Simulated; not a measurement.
Ordered cells of Hg(S,Te) on the zincblende lattice and the end members HgS and HgTe in the same lattice type (26.07 and 35.58 Å³ an atom), all relaxed with r2SCAN; x is the share of Te. All cells are spin-unpolarised, without nuclear motion, and some may be hypothetical.

Hg2TeS (R3m, 4 atoms):
```cif
data_structure
_symmetry_space_group_name_H-M 'R3m:H'
_symmetry_Int_Tables_number 160
_cell_length_a 4.4216
_cell_length_b 4.4216
_cell_length_c 21.7383
_cell_angle_alpha 90.000
_cell_angle_beta 90.000
_cell_angle_gamma 120.000
_cell_volume 368.05
loop_
_atom_site_label
_atom_site_type_symbol
_atom_site_symmetry_multiplicity
_atom_site_Wyckoff_symbol
_atom_site_fract_x
_atom_site_fract_y
_atom_site_fract_z
_atom_site_occupancy
S1 S 3 a 0.00000 0.00000 0.00070 1
Te1 Te 3 a 0.33333 0.66667 0.16468 1
Hg1 Hg 3 a 0.33333 0.66667 0.03426 1
Hg2 Hg 3 a 0.66667 0.33333 0.21702 1
```

Hg2TeS (P-4m2, 4 atoms):
```cif
data_structure
_symmetry_space_group_name_H-M 'P-4m2'
_symmetry_Int_Tables_number 115
_cell_length_a 4.4330
_cell_length_b 4.4330
_cell_length_c 6.2277
_cell_angle_alpha 90.000
_cell_angle_beta 90.000
_cell_angle_gamma 90.000
_cell_volume 122.38
loop_
_atom_site_label
_atom_site_type_symbol
_atom_site_symmetry_multiplicity
_atom_site_Wyckoff_symbol
_atom_site_fract_x
_atom_site_fract_y
_atom_site_fract_z
_atom_site_occupancy
S1 S 1 a 0.00000 0.00000 0.00000 1
Hg1 Hg 2 g 0.00000 0.50000 0.77750 1
Te1 Te 1 c 0.50000 0.50000 0.50000 1
```

Task: How far does each cell lie from the end members in energy and in volume?

Result:

| cell | x | energy above the end members (meV/atom) | volume against the straight line (%) |
| --- | --- | --- | --- |
| Hg2TeS (R3m, 4 atoms) | 0.500 | +42 | -0.5 |
| Hg2TeS (P-4m2, 4 atoms) | 0.500 | +31 | -0.8 |

The energies are static r2SCAN values for these orderings, counted from the weighted end members.

Timing: 16 timed runs behind this (inputs of 2 to 4 atoms) took 1.5 s to 1.9 min of wall time each (median 14 s), on 2 to 4 threads of Arm Neoverse V1 or Intel Xeon Platinum 8259CL (Skylake/Cascade Lake), where recorded. Of these: r2SCAN single point (4 runs), 2.4 to 61 s each; r2SCAN relaxation (4 runs), 5.3 s to 1.9 min each. Each time covers all that its run computed. Some hosts were shared, so the times are rough. The program was a development build.
